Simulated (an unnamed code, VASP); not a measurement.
One calculation of H11C2NO4, two programs

```
CELL_PARAMETERS angstrom
6.10643 0.00000 0.00000
0.00000 6.10643 0.00000
0.00000 0.00000 6.10643
ATOMIC_POSITIONS crystal
O 0.12971 0.14519 0.56945
O 0.41781 0.70465 0.36266
O 0.19932 0.42466 0.06683
O 0.73589 0.40714 0.58741
H 0.19722 0.24636 0.67067
H 0.98690 0.21155 0.54721
H 0.33708 0.83368 0.40721
H 0.31812 0.62472 0.26690
H 0.31657 0.32461 0.10791
H 0.06764 0.36290 0.13039
H 0.62800 0.49311 0.50790
H 0.68274 0.40049 0.73589
H 0.44878 0.86706 0.76398
H 0.73972 0.85073 0.73325
H 0.60668 0.71988 0.96110
C 0.60569 0.86275 0.85138
C 0.62715 0.05945 0.97960
N 0.64011 0.21804 0.08141
```

Alike in both runs: functional r2SCAN; k mesh 1 × 1 × 1; occupations fermi-dirac, width 0.05 eV; no spin polarisation.

The unnamed code relaxed the structure, and its values are those at the end. VASP's run is a single point on that final structure, the one shown.

```csv
,VASP,unnamed code
version,VASP 6.6.1,unnamed code
potentials or method,"VASP PAW PBE potentials, release 64 (O, H, C, N)","scalar-relativistic, plane waves, PAW"
plane-wave cutoff (eV),520,500
valence electrons in the cell,48,48
```

|  | VASP | unnamed code | unnamed code less VASP |
| --- | --- | --- | --- |
| gap on the k mesh at the Fermi level (eV) | 5.74 | 5.77 | +0.028 |
| rms of the force components (eV/Å) | 0.192 | 0.108 | -0.0841 |

One of these differences is far larger than is usual between the two programs; its cause wasn't traced. The functional is the same, so the differences come from potentials, cutoffs and numerics. The unnamed code warned: «xc_potential_rough_in_thin_density».

Caveats: the standard files for N, O and F lose accuracy on very short bonds; the PAW data sets were made with another functional, which shifts forces and pressure a little (VASP). r2SCAN opens gaps a little over a GGA but as a rule still falls short of measured ones.

Time and hardware:

- unnamed code: 165 s of wall time on 1 thread of an Arm Neoverse V1, started by `dft run input.yaml --threads 1 --pin off --max-ram 3072MiB --backend cpu --events-out ev --progress --plain --runs-dir out`.

Each run was timed once on a host shared with other jobs, which can slow it. The unnamed code's time covers its whole relaxation, of 15 steps. The unnamed code was a development build. These times show the scale of the cost.
